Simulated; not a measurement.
# GeI2: one candidate of a structure search, part 3 of 3

Aim: relax a trial structure of GeI2 and see where it ends.

DFT PBE, scalar-relativistic, plane waves, PAW.

## (4) Final relaxation

The end of the coarse run is the new start.

File input.yaml:

```yaml
crystal:
  lattice:
    - [4.2985098903, 0.0, 0.0]
    - [-2.1492549451, 3.7226187634, 0.0]
    - [0.0, 0.0, 30.59000032]
  atoms:
    - { symbol: Ge, position: [0.0, 0.0, 0.2942137923] }
    - { symbol: I, position: [0.6666666667, 0.3333333333, 0.3512668952] }
    - { symbol: I, position: [0.3333333333, 0.6666666667, 0.2371606893] }
  periodic: [true, true, false]
basis:
  ecutwfc: 420
kpoints:
  mp_grid: { grid: [6, 6, 1] }
hamiltonian:
  xc: pbe
scf:
  occupations: { method: gaussian, width: 0.02 }
output:
  forces: true
  stress: true
  eigenvalues: true
  write_density: true
  write_potential: true
  elf: true
  volumetric_format: npy
relax:
  adjacent_minimum: "off"
  f_tol: 0.01
  max_steps: 80
  cell: { stress_2d_tol: 0.02 }
```

Launch:

```
> dft run input.yaml --threads 1 --pin off --max-ram 2560MiB --backend cpu --events-out ev --progress --plain --runs-dir out
```

The program printed (excerpt; [...] marks lines left out):

```text
Warning: RAYON_NUM_THREADS=1 ignored (pool sized by the plan → 1); use --threads N
[...]
Pseudopotentials: kind: paw
Pseudopotential: Ge, paw, valence charge 14, recommended cutoff 420 eV (normal), Ge.paw
Pseudopotential: I, paw, valence charge 17, recommended cutoff 420 eV (normal), I.paw
Functional definition: PBE
[...]
Crystal: 3 atoms, lattice volume = 489.492 Å³
[...]
  cell:  # Å, volume = 489.8056 Å³
    - [4.299884903954521, -2.887691536463379e-11, -1.6317669929484197e-83]
    - [-2.1499424519522523, 3.723809560188264, 5.677193288165427e-84]
    - [-1.1612338719815421e-82, -2.0392477581609772e-83, 30.59000032]
  atoms:
    - { symbol: Ge, position: [-1.6334407116030218e-35, -2.263445182603667e-35, 0.29421379226666666] }
    - { symbol: I, position: [0.6666666666666667, 0.33333333333333337, 0.3512251180501995] }
    - { symbol: I, position: [0.33333333333333326, 0.6666666666666667, 0.2372024664831338] }
```

Wall time 61 s (1 thread of Intel Xeon at 2.50GHz (Skylake/Cascade Lake), shared host); peak memory 0.65 GiB.

Relaxation path:

```csv
step,energy from step 1 (eV/cell),largest force component (eV/Å),area (Å²)
1,0.0000,0.0014,16.002
2,0.0000,0.0013,16.012
3,0.0000,0.0013,16.012
```

Step 1 is the start. The plane-wave basis is chosen anew at step 3, where the geometry repeats and the energy can jump.

```csv
,before,after
a (Å),4.299,4.300
b (Å),4.299,4.300
γ (°),120.0,120.0
area (Å²/atom),5.33,5.34
thickness between outermost nuclei (Å),3.49,3.49
shortest distance (Å),3.034,3.034
layer group,p-3m1 (No. 72),p-3m1 (No. 72)
```

Density in a lattice plane of the grid's cell (edges 4.30 and 30.59 Å, at 0.333 of the third edge), which holds I.

Values in e/Å³, 12 rows by 6 columns:
```
0.00 0.00 0.00 0.00 0.00 0.00
0.00 0.00 0.00 0.00 0.00 0.00
0.00 0.00 0.00 0.00 0.00 0.00
0.00 0.00 0.00 0.00 0.00 0.00
0.00 0.00 0.00 0.00 0.00 0.00
0.00 0.00 0.00 0.00 0.00 0.00
0.01 0.00 0.01 0.02 0.03 0.02
0.17 0.06 0.17 0.87 4.93 0.88
0.18 0.33 0.19 0.05 0.02 0.04
0.00 0.00 0.00 0.00 0.00 0.00
0.00 0.00 0.00 0.00 0.00 0.00
0.00 0.00 0.00 0.00 0.00 0.00
```
Columns run along the first of these edges and rows up along the second, over one cell in 6 and 12 even steps from the bottom left corner. Atoms in the plane (fractional): I at (0.67, 0.35).

ELF in the same plane.

Ten even steps from ' ' (0.00) to '@' (0.78):
```
            
            
            
            
            
            
            
            
            
            
            
--  --@@@@@@
%%  %%##++##
::==::--**--
##%%##..  ..
**%%**      
            
            
            
            
```
Columns run along the first of these edges and rows up along the second, over one cell in 6 and 20 even steps from the bottom left corner. Atoms in the plane (fractional): I at (0.67, 0.35).

Both are smooth fields of the valence electrons: close to the nuclei they are not physical.

Outside the cores ELF peaks at 0.80 beside I, off the lines to its neighbours, 1.4 Å from I.

## (5) Variant: ecutrho_ratio 6, scf.algorithm direct_min

Edit input.yaml of step 4 so:

```diff
@@ -12,2 +12,3 @@
   ecutwfc: 420
+  ecutrho_ratio: 6
 kpoints:
@@ -18,10 +19,7 @@
   occupations: { method: gaussian, width: 0.02 }
+  algorithm: direct_min
 output:
   forces: true
+  eigenvalues: true
   stress: true
-  eigenvalues: true
-  write_density: true
-  write_potential: true
-  elf: true
-  volumetric_format: npy
 relax:
```

Launch:

```
> dft run input.yaml --threads 1 --pin off --max-ram 2560MiB --backend cpu --events-out ev --progress --plain --runs-dir out
```

The program printed:

```text
Warning: RAYON_NUM_THREADS=1 ignored (pool sized by the plan → 1); use --threads N
[... 9 set-up lines as earlier in the session ...]
Crystal: 3 atoms, lattice volume = 489.492 Å³
Basis set: ecut = 420 eV, 9517 PW (Γ), exchange–correlation on 72×72×512 points (8 copies of the dense FFT grid, shifted against one another)
Bands: 29, of which v1, the nominal top of the filled ones, is band 24 counted from 1 (23 counted from 0)
[... 1 set-up line as earlier in the session ...]
Space group: P-3m1 (ITA 164), of the structure as read, at distance tolerance 7.9e-5 Å
k-points: 7 of 36
[... 8 set-up lines as earlier in the session ...]
SCF iter   1: F=—  HF=-19321.831364 eV  |F-HF|=—  |Δ(HF+E_count)|=         —  Δρ=4.97e-4  dr2=2.17e-3  ethr=1.77e-3  ⟨swp⟩=18.3  Hψ=955  notcnv=1
preconditioner: auto → Resta (q_TF=auto, 1.853 Å⁻¹)  ε∞=1.6  [insulator: Δε(μ)=2.123 eV  Ē_g=9.015 eV  σ=0.020 eV  W_gap=1.00  n_scr=60 (ndim 8)  ℏωp=7.1 eV  f_vac=0.760  D(μ)=0.00/eV (n_scr^D=0)  ε∞_Penn≈1.6  vacuum switching on, ρ_ref=5.9e-3 e/Å³]
iter 2 solved again at ethr=4.22e-7 eV; its pass at ethr=4.51e-6 eV (dr2=2.03e-4 eV) is discarded
SCF iter   2: F=—  HF=-19321.833578 eV  |F-HF|=—  |Δ(HF+E_count)|=   2.21e-3  Δρ=1.52e-4  dr2=2.05e-4  ethr=4.22e-7  ⟨swp⟩=3.6  Hψ=1108  notcnv=0  defer=11
SCF iter   3: F=—  HF=-19321.833555 eV  |F-HF|=—  |Δ(HF+E_count)|=   2.34e-5  Δρ=1.21e-4  dr2=7.42e-5  ethr=4.22e-7  ⟨swp⟩=5.0  Hψ=625  notcnv=0  defer=10
SCF iter   4: F=—  HF=-19321.833516 eV  |F-HF|=—  |Δ(HF+E_count)|=   3.83e-5  Δρ=1.26e-5  dr2=2.01e-6  ethr=1.55e-7  ⟨swp⟩=2.7  Hψ=386  notcnv=0  defer=4
SCF iter   5: F=—  HF=-19321.833516 eV  |F-HF|=—  |Δ(HF+E_count)|=   2.91e-7  Δρ=3.05e-6  dr2=3.40e-8  ethr=4.20e-9  ⟨swp⟩=3.4  Hψ=496  notcnv=0  defer=3
SCF iter   6: F=-19321.833516 eV  HF=-19321.833516 eV  |F-HF|=8.65e-9  |Δ(HF+E_count)|=   6.08e-9  Δρ=1.67e-6  dr2=9.38e-9  ethr=7.08e-11  ⟨swp⟩=4.3  Hψ=613  notcnv=0  defer=2
SCF 1 converged in 6 iterations: F = -19321.833516 eV  dr2 = 9.38e-9
  Residual-converged pass: ⟨swp⟩=3.4  Hψ=459  notcnv=0  max |occ|·‖R‖ = 6.6e-6 eV (tolerance 6.7e-6 eV)  dr2=9.64e-9  dr2_onsite=2.05e-9  max |Δocc| = 0.0e0
relax step   1: F+E_penalty+E_count = -19321.83351604 eV  Δ(F+E_penalty+E_count) = +0.000e0 eV  max|allowed force component| = 1.398e-3 eV/Å  Δτ_max = 0.0000 Å  P = +0.020 N/m  Ω = 489.492 Å³  fix = [c, alpha, beta]  reactions: c +0.000 N/m  (6 SCF iters, dr2 threshold 1.00e-7 eV, accepted)
[... 2 set-up lines as earlier in the session ...]
iter 1 solved again at ethr=3.34e-5 eV; its pass at ethr=1.00e-1 eV (dr2=1.60e-2 eV) is discarded
SCF iter   1: F=—  HF=-19321.833467 eV  |F-HF|=—  |Δ(HF+E_count)|=         —  Δρ=1.73e-5  dr2=1.45e-6  ethr=3.34e-5  ⟨swp⟩=19.4  Hψ=1559  notcnv=3
eigensolver tolerance schedule: the retry pair's looser diagonalisation over-reported the residual by 11027.48 of it (diagonalisation noise at an unbounded share of the residual, at the tolerance the schedule requests for it); recorded, not acted on — ethr = c·dr2/N_el stays at c = 1.0e-1
preconditioner: auto → Resta (q_TF=auto, 1.853 Å⁻¹)  ε∞=1.6  [insulator: Δε(μ)=2.132 eV  Ē_g=9.033 eV  σ=0.020 eV  W_gap=1.00  n_scr=60 (ndim 8)  ℏωp=7.1 eV  f_vac=0.760  D(μ)=0.00/eV (n_scr^D=0)  ε∞_Penn≈1.6  vacuum switching on, ρ_ref=5.9e-3 e/Å³]
SCF iter   2: F=—  HF=-19321.833518 eV  |F-HF|=—  |Δ(HF+E_count)|=   5.12e-5  Δρ=3.26e-5  dr2=6.25e-6  ethr=3.03e-9  ⟨swp⟩=6.3  Hψ=909  notcnv=0  defer=1
SCF iter   3: F=—  HF=-19321.833517 eV  |F-HF|=—  |Δ(HF+E_count)|=   1.15e-6  Δρ=1.77e-5  dr2=2.45e-6  ethr=3.03e-9  ⟨swp⟩=5.1  Hψ=605  notcnv=0  defer=1
iter 4 solved again at ethr=2.22e-10 eV; its pass at ethr=3.03e-9 eV (dr2=1.07e-7 eV) is discarded
SCF iter   4: F=—  HF=-19321.833516 eV  |F-HF|=—  |Δ(HF+E_count)|=   7.37e-7  Δρ=3.11e-6  dr2=1.17e-7  ethr=2.22e-10  ⟨swp⟩=3.1  Hψ=761  notcnv=0
SCF iter   5: F=—  HF=-19321.833516 eV  |F-HF|=—  |Δ(HF+E_count)|=   3.69e-8  Δρ=5.64e-7  dr2=1.95e-9  ethr=2.22e-10  ⟨swp⟩=2.9  Hψ=379  notcnv=0
SCF iter   6: F=—  HF=-19321.833516 eV  |F-HF|=—  |Δ(HF+E_count)|=  9.46e-11  Δρ=1.31e-7  dr2=1.30e-10  ethr=4.06e-12  ⟨swp⟩=4.0  Hψ=558  notcnv=0
SCF iter   7: F=—  HF=-19321.833516 eV  |F-HF|=—  |Δ(HF+E_count)|=  6.55e-11  Δρ=2.65e-8  dr2=1.79e-12  ethr=1.00e-12  ⟨swp⟩=2.0  Hψ=371  notcnv=0
SCF iter   8: F=-19321.833516 eV  HF=-19321.833516 eV  |F-HF|=7.28e-12  |Δ(HF+E_count)|=  1.46e-11  Δρ=8.86e-9  dr2=2.99e-13  ethr=1.00e-12  ⟨swp⟩=2.0  Hψ=371  notcnv=0
SCF 2 converged in 8 iterations: F = -19321.833516 eV  dr2 = 2.99e-13
  Residual-converged pass: ⟨swp⟩=7.0  Hψ=854  notcnv=0  max |occ|·‖R‖ = 9.6e-9 eV (tolerance 1.0e-8 eV)  dr2=4.38e-13  dr2_onsite=1.18e-13  max |Δocc| = 0.0e0
relax step   2: F+E_penalty+E_count = -19321.83351604 eV  Δ(F+E_penalty+E_count) = -5.231e-9 eV  max|allowed force component| = 1.394e-3 eV/Å  Δτ_max = 0.0000 Å  P = +0.020 N/m  Ω = 489.492 Å³  fix = [c, alpha, beta]  reactions: c +0.000 N/m  stress off target by 2.00e-2 N/m on what of the cell is left free  SCF on the basis re-selected at this cell (its energy is not comparable with the rows above)  (8 SCF iters)
basis re-selected at this cell: Δ(F+E_penalty+E_count) = -5.231e-9 eV, ΔP = +0.000 N/m vs the last step (what re-selecting the basis moved, of the pressure what is left beyond the Pulay correction that the steps carried, after the strain that the cell walked since its last selection, with what the two solves' SCF thresholds leave and, on support functions, any second-order correction that the steps lacked; it is no measure of the basis error at this ecutwfc). This SCF's stress stands 2.00e-2 N/m from its target on what of the cell is left free (relax.cell.stress_2d_tol is 2.00e-2 N/m) and its largest allowed force component is 1.39e-3 eV/Å (relax.f_tol is 1.00e-2 eV/Å): not within both, so this SCF does not close the relaxation
Crystal: 3 atoms, lattice volume = 489.805 Å³
[... 1 set-up line as earlier in the session ...]
iter 1 solved again at ethr=2.19e-7 eV; its pass at ethr=1.00e-1 eV (dr2=1.05e-4 eV) is discarded
SCF iter   1: F=—  HF=-19321.833520 eV  |F-HF|=—  |Δ(HF+E_count)|=         —  Δρ=1.69e-5  dr2=9.56e-7  ethr=2.19e-7  ⟨swp⟩=5.4  Hψ=1013  notcnv=0
preconditioner: auto → Resta (q_TF=auto, 1.853 Å⁻¹)  ε∞=1.6  [insulator: Δε(μ)=2.130 eV  Ē_g=9.033 eV  σ=0.020 eV  W_gap=1.00  n_scr=60 (ndim 8)  ℏωp=7.1 eV  f_vac=0.760  D(μ)=0.00/eV (n_scr^D=0)  ε∞_Penn≈1.6  vacuum switching on, ρ_ref=5.9e-3 e/Å³]
iter 2 solved again at ethr=1.36e-10 eV; its pass at ethr=1.99e-9 eV (dr2=6.53e-8 eV) is discarded
SCF iter   2: F=—  HF=-19321.833520 eV  |F-HF|=—  |Δ(HF+E_count)|=   9.57e-8  Δρ=3.08e-6  dr2=6.69e-8  ethr=1.36e-10  ⟨swp⟩=3.1  Hψ=825  notcnv=0
SCF iter   3: F=—  HF=-19321.833520 eV  |F-HF|=—  |Δ(HF+E_count)|=   2.92e-8  Δρ=2.48e-7  dr2=3.54e-10  ethr=1.36e-10  ⟨swp⟩=3.0  Hψ=396  notcnv=0
SCF iter   4: F=-19321.833520 eV  HF=-19321.833520 eV  |F-HF|=1.09e-11  |Δ(HF+E_count)|=  4.37e-11  Δρ=5.56e-8  dr2=1.23e-11  ethr=1.00e-12  ⟨swp⟩=4.0  Hψ=527  notcnv=0
SCF 3 converged in 4 iterations: F = -19321.833520 eV  dr2 = 1.23e-11
  Residual-converged pass: ⟨swp⟩=3.9  Hψ=503  notcnv=0  max |occ|·‖R‖ = 4.8e-7 eV (tolerance 4.9e-7 eV)  dr2=1.18e-11  dr2_onsite=1.54e-12  max |Δocc| = 0.0e0
relax step   3: F+E_penalty+E_count = -19321.83351991 eV  Δ(F+E_penalty+E_count) = -3.863e-6 eV  max|allowed force component| = 1.314e-3 eV/Å  Δτ_max = 0.0013 Å  P = +0.016 N/m  Ω = 489.805 Å³  energy of the carried Pulay correction = -7.674e-6 eV  fix = [c, alpha, beta]  reactions: c +0.000 N/m  (4 SCF iters, dr2 threshold 5.50e-10 eV, accepted)
iter 1 solved again at ethr=3.09e-5 eV; its pass at ethr=1.00e-1 eV (dr2=1.48e-2 eV) is discarded
SCF iter   1: F=—  HF=-19321.833436 eV  |F-HF|=—  |Δ(HF+E_count)|=         —  Δρ=1.60e-5  dr2=1.34e-6  ethr=3.09e-5  ⟨swp⟩=19.4  Hψ=1569  notcnv=3
eigensolver tolerance schedule: the retry pair's looser diagonalisation over-reported the residual by 11097.96 of it (diagonalisation noise at an unbounded share of the residual, at the tolerance the schedule requests for it); recorded, not acted on — ethr = c·dr2/N_el stays at c = 1.0e-1
SCF iter   2: F=—  HF=-19321.833531 eV  |F-HF|=—  |Δ(HF+E_count)|=   9.53e-5  Δρ=2.84e-5  dr2=5.37e-6  ethr=2.79e-9  ⟨swp⟩=7.0  Hψ=935  notcnv=0  defer=2
SCF iter   3: F=—  HF=-19321.833530 eV  |F-HF|=—  |Δ(HF+E_count)|=   9.59e-7  Δρ=1.62e-5  dr2=2.12e-6  ethr=2.79e-9  ⟨swp⟩=5.0  Hψ=593  notcnv=0
iter 4 solved again at ethr=1.98e-10 eV; its pass at ethr=2.79e-9 eV (dr2=9.49e-8 eV) is discarded
SCF iter   4: F=—  HF=-19321.833529 eV  |F-HF|=—  |Δ(HF+E_count)|=   6.30e-7  Δρ=2.90e-6  dr2=1.03e-7  ethr=1.98e-10  ⟨swp⟩=3.4  Hψ=757  notcnv=0
SCF iter   5: F=—  HF=-19321.833529 eV  |F-HF|=—  |Δ(HF+E_count)|=   3.32e-8  Δρ=5.14e-7  dr2=1.63e-9  ethr=1.98e-10  ⟨swp⟩=2.3  Hψ=373  notcnv=0
SCF iter   6: F=—  HF=-19321.833529 eV  |F-HF|=—  |Δ(HF+E_count)|=  8.00e-11  Δρ=1.28e-7  dr2=1.40e-10  ethr=3.41e-12  ⟨swp⟩=4.0  Hψ=542  notcnv=0
SCF iter   7: F=—  HF=-19321.833529 eV  |F-HF|=—  |Δ(HF+E_count)|=  7.64e-11  Δρ=2.43e-8  dr2=2.06e-12  ethr=1.00e-12  ⟨swp⟩=2.0  Hψ=371  notcnv=0
SCF iter   8: F=-19321.833529 eV  HF=-19321.833529 eV  |F-HF|=1.27e-10  |Δ(HF+E_count)|=  5.46e-11  Δρ=8.48e-9  dr2=1.93e-13  ethr=1.00e-12  ⟨swp⟩=2.0  Hψ=371  notcnv=0
SCF 4 converged in 8 iterations: F = -19321.833529 eV  dr2 = 1.93e-13
  Residual-converged pass: ⟨swp⟩=7.0  Hψ=853  notcnv=0  max |occ|·‖R‖ = 9.6e-9 eV (tolerance 1.0e-8 eV)  dr2=1.95e-13  dr2_onsite=2.27e-13  max |Δocc| = 0.0e0
relax step   4: F+E_penalty+E_count = -19321.83352923 eV  Δ(F+E_penalty+E_count) = -9.321e-6 eV  max|allowed force component| = 1.313e-3 eV/Å  Δτ_max = 0.0000 Å  P = +0.016 N/m  Ω = 489.805 Å³  fix = [c, alpha, beta]  reactions: c +0.000 N/m  stress off target by 1.58e-2 N/m on what of the cell is left free  SCF on the basis re-selected at this cell (its energy is not comparable with the rows above)  (8 SCF iters)
basis re-selected at this cell: Δ(F+E_penalty+E_count) = -9.321e-6 eV, ΔP = -0.000 N/m vs the last step (what re-selecting the basis moved, of the pressure what is left beyond the Pulay correction that the steps carried, after the strain that the cell walked since its last selection, with what the two solves' SCF thresholds leave and, on support functions, any second-order correction that the steps lacked; it is no measure of the basis error at this ecutwfc). This SCF's stress stands 1.58e-2 N/m from its target on what of the cell is left free (relax.cell.stress_2d_tol is 2.00e-2 N/m) and its largest allowed force component is 1.31e-3 eV/Å (relax.f_tol is 1.00e-2 eV/Å): within both
SCF converged after 8 iterations
Stability not checked: this state was not tested for a lower state beside it, because a direct minimisation reached the state, and no test of it is asked (direct_minimisation; see scf.lower_state_search)
Free energy (F): -19321.833529 eV
Harris-Foulkes:  -19321.833529 eV  (|F-HF|=1.27e-10)
Internal energy: -19321.833529 eV  (E = F + TS)
E sigma→0 (E₀):  -19321.833529 eV
Fermi energy:    -4.929537 eV
--- Per-component energies (eV) ---
  E_band       = -1490.705244
  E_kinetic    = 484.318997
  E_local      = -82767.881742  (includes V_loc(G=0)·N_el)
  E_nonlocal   = 229.873969
  E_hartree    = 41006.806739
  E_xc         = -330.098306
  E_vxc        = -319.231904  (∫ρ·V_xc dr)
  E_paw        = -11644.391487  (= ΣΔE_a)
  E_vpaw       = -1131.398048  (= ΣTr[D̂ρ^β])
  E_aug_tail   = 0.000018  (compensation charges beyond the density's cutoff)
  E_ewald      = 33699.538283
  E_smearing   = -0.000000  (= −TS)
  E_closure    = 0.000000  (closes the sum)
  Σ components = -19321.833529   (vs F -19321.833529, Δ=0.00e0)
--- Forces (eV/Å), atoms counted from 1 ---
  atom   1  Ge     0.00000000     0.00000000     0.00000000
  atom   2  I     -0.00000000    -0.00000000     0.00131336
  atom   3  I      0.00000000     0.00000000    -0.00131336
  max |Σ_I F_I| component: 0.00e0 eV/Å
--- 2D stress c σ (N/m, compression-positive) ---
        0.015833      -0.000000       0.000000
       -0.000000       0.015833       0.000000
        0.000000       0.000000       0.000000
  P = ½ c Tr σ = 0.0158 N/m
--- Band table (eV; the first three rows and the last of 7) ---
  k-point 0: bands = ["-50.0590", "-50.0590", "-50.0589", "-50.0589", "-50.0576", "-50.0576", "-50.0573", "-50.0573", "-50.0570", "-50.0569", "-30.1241", "-30.1241", "-30.1235", "-30.1219", "-30.1219", "-18.4211", "-17.7353", "-12.4679", "-7.3689", "-6.9921", "-6.9921", "-6.7552", "-6.7552", "-6.5216", "-3.8649", "-3.2229", "-3.2229", "-0.6027", "-0.4079"]
  k-point 1: bands = ["-50.0590", "-50.0589", "-50.0589", "-50.0588", "-50.0576", "-50.0576", "-50.0574", "-50.0573", "-50.0569", "-50.0569", "-30.1247", "-30.1240", "-30.1233", "-30.1220", "-30.1216", "-18.2714", "-17.6618", "-12.5969", "-8.1565", "-7.5267", "-7.4397", "-7.2595", "-6.6834", "-5.9946", "-3.4292", "-2.9206", "-2.7743", "-0.2924", "-0.1642"]
  k-point 2: bands = ["-50.0590", "-50.0589", "-50.0586", "-50.0586", "-50.0577", "-50.0576", "-50.0575", "-50.0573", "-50.0568", "-50.0567", "-30.1258", "-30.1239", "-30.1230", "-30.1218", "-30.1208", "-17.9072", "-17.5270", "-12.9962", "-9.1915", "-8.1747", "-7.9513", "-7.1578", "-6.8238", "-6.5037", "-3.0695", "-2.4970", "-2.1575", "-0.3586", "0.4793"]
  k-point 6: bands = ["-50.0588", "-50.0587", "-50.0587", "-50.0587", "-50.0577", "-50.0576", "-50.0576", "-50.0574", "-50.0567", "-50.0567", "-30.1252", "-30.1252", "-30.1223", "-30.1212", "-30.1212", "-17.4989", "-17.4989", "-13.3559", "-9.0992", "-9.0992", "-8.8168", "-7.2306", "-7.2306", "-6.2079", "-2.3278", "-2.3278", "-1.9112", "1.1768", "1.6602"]
--- Relaxed structure (2 steps of the walk, 2 accepted, 2 SCFs on fresh bases) ---
  F+E_penalty+E_count = -19321.83352923 eV   max|allowed force component| = 1.313e-3 eV/Å   (the final SCF, on the basis selected at the relaxed cell)
  cell:  # Å, volume = 489.8048 Å³
    - [4.299881295088915, -2.8876891128425364e-11, -3.0852824182637966e-83]
    - [-2.1499406475194496, 3.7238064348189712, 1.2698542326015933e-83]
    - [-2.1956164478126115e-82, -2.2415815932660507e-83, 30.59000032]
  atoms:
    - { symbol: Ge, position: [1.0722585903130759e-34, 6.790335547856149e-35, 0.29421379226666666] }
    - { symbol: I, position: [0.6666666666666667, 0.3333333333333333, 0.3512248294873903] }
    - { symbol: I, position: [0.3333333333333333, 0.6666666666666666, 0.23720275504594301] }
```

Run time: 3.2 min. Hardware: 1 thread of Intel Xeon at 2.50GHz (Skylake/Cascade Lake), shared host; peak memory 0.8 GiB.

```csv
run,ending,energy change,gap (eV),force (eV/Å),cycles,time
step 4,converged,0,2.13,0.00,-,61 s
variant,converged,0.0 meV/atom,2.13,0.00,-,3.2 min
```

Changing the numerical grids and solver hardly moves the energy: 0.0 meV/atom.

## (6) Outcome

The summary covers parts 1 to 3. Changes of volume or cell count from the first structure of part 1.

| quantity | value |
| --- | --- |
| symmetry at the end (tolerance 0.02 Å) | layer group p-3m1 (No. 72) |
| relaxed cell | a = 4.300 Å, b = 4.300 Å, γ = 120.0° |
| area | 5.34 Å²/atom |
| thickness between outermost nuclei | 3.49 Å |
| energy over the elements | -0.35 eV/atom |
| gap on the mesh | 2.13 eV |

What this shows: The layer group p-3m1 (No. 72) is kept, and the area per atom grows by 8.4 % from the first guess. It lies below the elements, which doesn't yet make it stable: competing phases were not computed in this session. No finished test with a distortion of lower symmetry is shown, so the end may be a saddle point. These runs have no spin-orbit coupling; with I it would split and shift bands.
